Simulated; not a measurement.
TbN (rocksalt structure)

Computed with an electronic-structure code (plane waves, PAW, 420 eV cutoff): PBE+U (U_eff = 6 eV on Tb 4f), scalar-relativistic, collinear spin, Γ-centred 10×10×10 mesh, 0.05 eV Gaussian smearing; PAW files: the program's generated set soft_2.

```cif
data_structure
_symmetry_space_group_name_H-M 'P 1'
_symmetry_Int_Tables_number 1
_cell_length_a 3.4993
_cell_length_b 3.4993
_cell_length_c 3.4993
_cell_angle_alpha 60.000
_cell_angle_beta 60.000
_cell_angle_gamma 60.000
_cell_volume 30.30
loop_
_atom_site_label
_atom_site_type_symbol
_atom_site_fract_x
_atom_site_fract_y
_atom_site_fract_z
_atom_site_occupancy
Tb1 Tb 0.50000 0.50000 0.50000 1
N1 N 0.00000 0.00000 0.00000 1
```

The start was a prototype's sites filled with these elements; the Crystallography Open Database holds the compound in this structure.

Magnetic state: ferromagnetic, site spin moments Tb 5.95; N -0.11 μB.

The cell is relaxed to zero pressure at this level.

Path: Γ–X–U | K–Γ–L–W–X, with Γ = (0.000, 0.000, 0.000), X = (0.500, 0.000, 0.500), U = (0.625, 0.250, 0.625), K = (0.375, 0.375, 0.750), L = (0.500, 0.500, 0.500), W = (0.500, 0.250, 0.750) in reciprocal vectors of the calculation's cell.

Task: Is it a metal or an insulator, and if it has a gap, where are the band edges on this path?

Result: A metal: bands cross the Fermi level.

Levels between -3 and 5 eV from the Fermi level at the path's named points:
```tsv
point	spin	below E_F (eV)	above E_F (eV)
Γ	up		0.24 0.24 0.24 2.74 2.74 2.74 3.46 4.68 4.68
Γ	down	-2.87 -0.41 -0.41 -0.41	3.37 3.37 3.37 3.83 4.16 4.16 4.16 4.36 4.36 4.36
X	up	-1.42 -0.24 -0.20 -0.20	
X	down	-2.57 -1.18 -0.52 -0.52	0.25 3.71 3.89 3.89 4.15 4.38 4.38
U and K	up	-2.27 -1.57 -1.32	2.21
U and K	down	-2.58 -2.18 -1.40 -1.33	2.28 3.64 3.81 3.90 4.12 4.33 4.43
L	up	-2.47 -2.47	
L	down	-2.66 -2.36 -2.36	3.64 3.77 3.77 4.14 4.14 4.37
W	up	-2.21 -1.55 -1.55	3.79 3.79
W	down	-2.58 -2.29 -1.35 -1.35	3.25 3.25 3.79 4.03 4.03 4.32 4.89 4.89
```

Formal charges Tb³⁺, N³⁻ leave Tb³⁺ with an open 4f⁸ shell. The run still finds no gap: within 0.1 eV of the Fermi level the projected states are 75 % N 2p, 25 % Tb 5d.

Cost: 12 s on 2 threads of Arm Neoverse V1, with other jobs on the host, peak memory 0.41 GiB.

With a Hubbard U or exact exchange the result depends on the state in which the open shell ends, and a lower one can't be excluded. For elements this heavy, spin–orbit coupling would shift levels and gaps; it isn't included here. Site moments are of spin, integrated over atomic spheres.

A lower state of the open shells can't be excluded, and forces and pressures are less sure for it.
